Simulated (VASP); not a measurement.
GaF:

```xyz
2
Lattice="0.0000 2.5770 2.5770 2.5770 0.0000 2.5770 2.5770 2.5770 0.0000" Properties=species:S:1:pos:R:3 pbc="T T T"
Ga    1.2885    1.2885    1.2885
F     0.0000    0.0000    0.0000
```

The cell was built by a generator and needn't be a form met in nature.

```yaml
Program: VASP 6.6.1
Task: relaxation of cell and atoms
Functional: optB88-vdW
Potentials_or_basis: VASP PAW PBE potentials, release 64 (Ga_d, F)
Cutoff: 600 eV
k_mesh: 9 × 9 × 9
Occupations: fermi-dirac, width 0.05 eV
Spin: no spin polarisation
```

At the start: pressure 13.5 GPa; volume 17.11 Å³/atom.

Task: Where does the relaxation end?

Result: Over 4 steps the energy falls by 175.0 meV/atom and the volume is 22.23 Å³/atom (+29.9 %); space group F-43m (No. 216, to 0.05 Å).

Step by step:
```csv
step,energy change (eV),largest force (eV/Å),pressure (GPa),volume (Å³)
1,0.0000,0.0000,13.54,34.23
2,-0.3340,0.0000,2.05,41.90
3,-0.3486,0.0000,-0.55,45.21
4,-0.3499,0.0000,-0.04,44.46
```

Final structure:
```
CELL_PARAMETERS angstrom
0.00000 2.81170 2.81170
2.81170 0.00000 2.81170
2.81170 2.81170 0.00000
ATOMIC_POSITIONS crystal
Ga 0.25000 0.25000 0.25000
F 0.00000 0.00000 0.00000
```

Caveat: the volume moved by over 15 % at a fixed basis, so the end points are rough; the PAW data sets were made with another functional, which shifts forces and pressure a little.

Run time: the optB88-vdW cell relaxation behind this (2 atoms in its input) needed 4.4 min (wall time) on one MPI rank of Intel Xeon Platinum 8259CL (Skylake/Cascade Lake). Launch command: `mpirun -np 1 vasp_std > vasp.out`. The host was shared with other jobs, which can slow a run.
